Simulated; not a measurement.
Wurtzite AlP (r2SCAN geometry), in the program:

```
Al P
1.0
     3.86657    0.00000    0.00000
    -1.93328    3.34855    0.00000
     0.00000    0.00000    6.35211
Al P
2 2
Direct
  0.33333 0.66667 0.00016
  0.66667 0.33333 0.50016
  0.33333 0.66667 0.37484
  0.66667 0.33333 0.87484
```

G0W0@r2SCAN with 450 empty bands, a screening cutoff of 180 eV and a 6×6×2 mesh (PAW, contour deformation) gives 2.987 eV over the mesh points, from an r2SCAN gap of 2.300 eV; it sums over 458 bands with 451 plane waves in the screening and a wave cutoff of 500 eV. The G0W0 figures hold for the stated bands, cutoff and mesh and aren't extrapolated. The cell comes from a prototype generator: it can be a known phase or a hypothetical one. Spin polarisation is off.

(1) Estimate the gap with empty bands 874, screening cutoff 260 eV.

(2) Estimate the gap with starting point PBE, with them a wave cutoff of 420 eV.

(3) Estimate the gap with empty bands 186, screening cutoff 100 eV.

Results:

(1) 3.019 eV (+0.032 eV), from a Kohn-Sham gap of 2.300 eV.

(2) 2.788 eV (-0.198 eV), from a Kohn-Sham gap of 1.950 eV.

(3) 2.878 eV (-0.109 eV), from a Kohn-Sham gap of 2.300 eV.

Run times: 4 timed runs behind this (inputs of 4 atoms) needed 5.2 to 23 s of wall time each, on one NVIDIA H100 GPU, with 2 threads of AMD EPYC 7R13 (Zen 3). The hosts were shared, so the times are rough. The program was a development build.
